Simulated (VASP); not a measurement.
Runs of VASP 6.6.1 on GeSe. All rows change the cell; the cell of one of them follows. It takes space group Fm-3m (No. 225, cubic). Conventional cell: a = 5.798 Å, b = 5.798 Å, c = 5.798 Å, α = 90.00°, β = 90.00°, γ = 90.00°. Around Ge (site symmetry m-3m) lie 6 Se at 2.90 Å. Se (site symmetry m-3m) is surrounded by 6 Ge at 2.90 Å. The cell was built by a generator and needn't be a form met in nature.

| level | cell | k mesh | smearing | exchange at q = 0 | grid for exact exchange (PRECFOCK) | screening parameter | gap on the mesh (eV) | pressure (GPa) |
| --- | --- | --- | --- | --- | --- | --- | --- | --- |
| PBE | hydrostatic strain +3.1% | 8 × 8 × 8 | fermi-dirac 0.02 eV | - | - | - | (a) | -3.5 |
| HSE06 | hydrostatic strain +3.1% | 6 × 6 × 6 | gaussian 0.01 eV | truncated | Normal | 0.2079 1/A | 0.51 | -4.9 |
| PBE | biaxial_xy strain +1.1% | 8 × 8 × 8 | fermi-dirac 0.02 eV | - | - | - | 0.06 | -0.1 |
| r2SCAN | shear_xy strain +4.3% | 8 × 8 × 8 | fermi-dirac 0.02 eV | - | - | - | (b) | -0.1 |

Alike in all rows: task single point; potentials or basis VASP PAW PBE potentials, release 64 (Ge_d, Se); no spin polarisation; cutoff (eV) 520.

**Question.** Fill in the values left out.

**Answer.** (a) 0.15; (b) none.

Caveats: the PAW data sets were made with another functional, which shifts forces and pressure a little (some runs).

A k mesh can miss the band edges, and the runs leave out spin-orbit coupling on Ge, Se.

Wall-clock times with 2 atoms in the input: PBE single point (2 runs), 13 to 20 s each; r2SCAN single point, 1.9 min; HSE06 single point, 25 min. They ran on one MPI rank of Intel Xeon 6975P-C (Granite Rapids). Launch command: `mpirun -np 1 vasp_std > vasp.out`. Each time covers all that its run computed. The hosts were shared, so the times are rough.
